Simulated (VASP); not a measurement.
## MoWSe4: relaxation of cell and atoms with r2SCAN+rVV10

The system is MoWSe4.

```xyz
6
Lattice="3.3294 0.0000 0.0000 -1.6647 2.8833 0.0000 0.0000 0.0000 13.5720" Properties=species:S:1:pos:R:3 pbc="T T T"
W     1.6647    0.9611   10.1790
Mo    0.0000    1.9222    3.3930
Se    0.0000    1.9222   11.8378
Se    1.6647    0.9611    5.0518
Se    0.0000    1.9222    8.5202
Se    1.6647    0.9611    1.7342
```

The cell comes from a database or a generator and needn't be the stable form of this composition.

```json
{
  "Program": "VASP 6.6.1",
  "Task": "relaxation of cell and atoms",
  "Functional": "r2SCAN",
  "Dispersion": "rVV10",
  "Potentials or basis": "VASP PAW PBE potentials, release 64 (W_sv, Mo_sv, Se)",
  "Cutoff": "600 eV",
  "k mesh": "9 × 9 × 2",
  "Occupations": "gaussian, width 0.02 eV",
  "Spin": "no spin polarisation",
  "Further INCAR settings": "ALGO = Normal; EDIFF = 1e-06; IBRION = 2; EDIFFG = -0.01; NSW = 40; ISIF = 3"
}
```

| Item | Value |
| --- | --- |
| Relaxed volume | 20.75 Å³/atom |
| Relaxed cell | a = 3.307 Å, b = 3.307 Å, c = 13.145 Å, α = 90.00°, β = 90.00°, γ = 120.00° |
| Space group after relaxing (to 0.05 Å) | P-6m2 (No. 187) |
| Energy gained by relaxing | 4.4 meV/atom |
| Ionic steps | 13 |
| Pressure after relaxing | 0.0 GPa |
| Band gap on the k mesh | 1.10 eV, indirect (least direct gap 1.34 eV) |

Forces on the atoms (eV/Å):
```
W    0.000  0.000  0.000
Mo   0.000  0.000  0.000
Se   0.000  0.000 -0.002
Se   0.000  0.000  0.001
Se   0.000  0.000  0.002
Se   0.000  0.000 -0.001
```

The path:
| step | energy change (eV) | largest force (eV/Å) | pressure (GPa) | volume (Å³) |
| --- | --- | --- | --- | --- |
| 1 | 0.0000 | 0.0593 | -1.50 | 130.29 |
| 2 | 0.0068 | 0.4789 | 2.34 | 126.49 |
| 3 | -0.0081 | 0.2349 | 0.08 | 128.65 |
| 4 | -0.0124 | 0.0687 | -0.04 | 128.05 |
| 5 | -0.0124 | 0.0595 | -0.05 | 127.98 |
| 6 | -0.0151 | 0.0624 | -0.09 | 127.65 |
| 7 | -0.0214 | 0.0703 | -0.20 | 126.66 |
| 8 | -0.0248 | 0.1156 | -0.31 | 124.67 |
| 9 | -0.0252 | 0.0860 | -0.29 | 125.24 |
| 10 | -0.0248 | 0.1148 | 0.79 | 123.74 |
| 11 | -0.0262 | 0.0858 | 0.19 | 124.56 |
| 12 | -0.0259 | 0.1040 | -0.18 | 124.44 |
| 13 | -0.0266 | 0.0024 | 0.02 | 124.51 |

Final structure:
```
CELL_PARAMETERS angstrom
3.30716 0.00000 0.00000
-1.65358 2.86409 0.00000
0.00000 0.00000 13.14462
ATOMIC_POSITIONS crystal
W 0.66667 0.33333 0.75000
Mo 0.33333 0.66667 0.25000
Se 0.33333 0.66667 0.87684
Se 0.66667 0.33333 0.37629
Se 0.33333 0.66667 0.62316
Se 0.66667 0.33333 0.12371
```

Levels at points of the mesh, in eV from the valence-band top:
```tsv
k point	band 23	band 24	band 25	band 26	band 27	band 28	band 29	band 30
(0.00, 0.00, 0.00)	-1.62	-1.14	-1.05	0.00	2.53	2.53	2.75	2.75
(0.00, 0.00, 0.50)	-1.62	-1.62	-0.31	-0.16	2.53	2.53	2.75	2.75
```

Wall time 45 min on 2 MPI ranks on AMD EPYC 9R45 96-Core Processor (Zen 5), on a shared host, peak memory 0.69 GiB a rank.

Caveat: the PAW data sets were made with another functional, which shifts forces and pressure a little; spin-orbit coupling is left out, which moves the levels of the heavy elements; an odd mesh through Γ misses points on the zone boundary, where band edges often lie. r2SCAN opens gaps a little over a GGA but as a rule still falls short of measured ones.
